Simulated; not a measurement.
AlBP2, ordered on the zincblende lattice (R3m) with 8 atoms a cell, relaxed with r2SCAN. It is trigonal, R3m (No. 160); a = 3.530 Å, c = 35.543 Å in the conventional setting, 15.98 Å³ an atom. B is surrounded by 4 P at 1.98–2.13 Å; B is surrounded by 4 P at 1.96–2.13 Å; Al is surrounded by 4 P at 2.26–2.37 Å; Al is surrounded by 4 P at 2.26–2.34 Å; P is surrounded by 4 B at 1.96–2.13 Å; P is surrounded by 3 B at 2.13 Å and 1 Al at 2.37 Å; P is surrounded by 4 Al at 2.26–2.34 Å; P is surrounded by 1 B at 1.98 Å and 3 Al at 2.26 Å.

The questions ask for values computed with an electronic-structure code on this geometry. Values at 0 K without nuclear motion; spin polarisation is off, and the phase may be a hypothetical one.

Given (8×8×8 mesh): With PBE the valence top lies at Γ and the conduction bottom at F, 0.65 eV higher; the smallest vertical gap, at Γ, is 1.30 eV.

Q: How does the gap change from PBE to r2SCAN (8×8×8)?

A: r2SCAN gives an indirect gap of 0.93 eV, from Γ to F; the least direct gap is 1.55 eV at Γ. The gap differs by +0.28 eV from PBE's.

Q: What does HSE06 give for the gap (6×6×6 mesh)?

A: The HSE06 gap is indirect, 1.31 eV (Γ to F), below the direct gap of 2.11 eV at Γ. The gap differs by +0.66 eV from PBE's.

Q: Estimate the gap with PBE0 on 6×6×6.

A: The PBE0 gap is indirect, 1.99 eV (Γ to F), below the direct gap of 2.81 eV at Γ. The gap differs by +1.34 eV from PBE's.

Q: Roughly how does the cost of the HSE06 run (6×6×6) compare with r2SCAN's (8×8×8)?

A: About 17 times as much (16 core-minutes against 50 core-seconds, on 4 threads of Arm Neoverse V2 (shared host)).
